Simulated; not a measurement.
**Relaxing lutetium (bcc)**

Computed with an electronic-structure code, DFT, RPBE, plane waves (420 eV) with PAW, scalar-relativistic. (PAW data from PBE, frozen cores regenerated.)

k-point mesh 11×11×11, Fermi-Dirac smearing 0.1 eV, no spin polarisation. Cell and atoms relax.

Starting structure:

```yaml
crystal:
  lattice:
    - [-1.9464185914, 1.9464185914, 1.9464185914]
    - [1.9464185914, -1.9464185914, 1.9464185914]
    - [1.9464185914, 1.9464185914, -1.9464185914]
  atoms:
    - { symbol: Lu, position: [0.0, 0.0, 0.0] }
hamiltonian:
  xc: rpbe
  pseudopotentials:
    kind: paw
    paw:
      Lu: "pseudopotentials/Lu.paw"
basis:
  ecutwfc: 420
  fft_grid_basis: typed
kpoints:
  mp_grid: { grid: [11, 11, 11], shift: [0, 0, 0] }
magnetization:
  spin_polarized: false
scf:
  occupations: { method: fermi_dirac, width: 0.1 }
relax:
  max_steps: 60
  f_tol: 0.01
  cell: {}
output:
  write_density: true
  write_potential: true
  elf: true
  volumetric_format: npy
```

Q: The pressure at the start is 2.4 GPa. By how much does the volume change?

A: From 29.50 to 31.14 Å³ per atom, 5.6 %. The final cell has a = 3.964 Å.

Q: How much energy does the relaxation gain?

A: 11.9 meV per atom.

Path of the relaxation (the plane waves are chosen anew near the end, which can shift the energy a little):

| step | E − E(final) (meV/atom) | V (Å³/atom) | P (GPa) | max force (eV/Å) |
| --- | --- | --- | --- | --- |
| 0 | 11.92 | 29.496 | 2.39 | 0.000 |
| 1 | 0.48 | 31.090 | 0.07 | 0.000 |
| 2 | 0.48 | 31.142 | 0.00 | 0.000 |
| 3 | 0.00 | 31.142 | 0.01 | 0.000 |

Run time: the RPBE relaxation behind this took 3.3 s on 2 threads of Arm Neoverse V2. The host was shared with other jobs. The program was a development build.
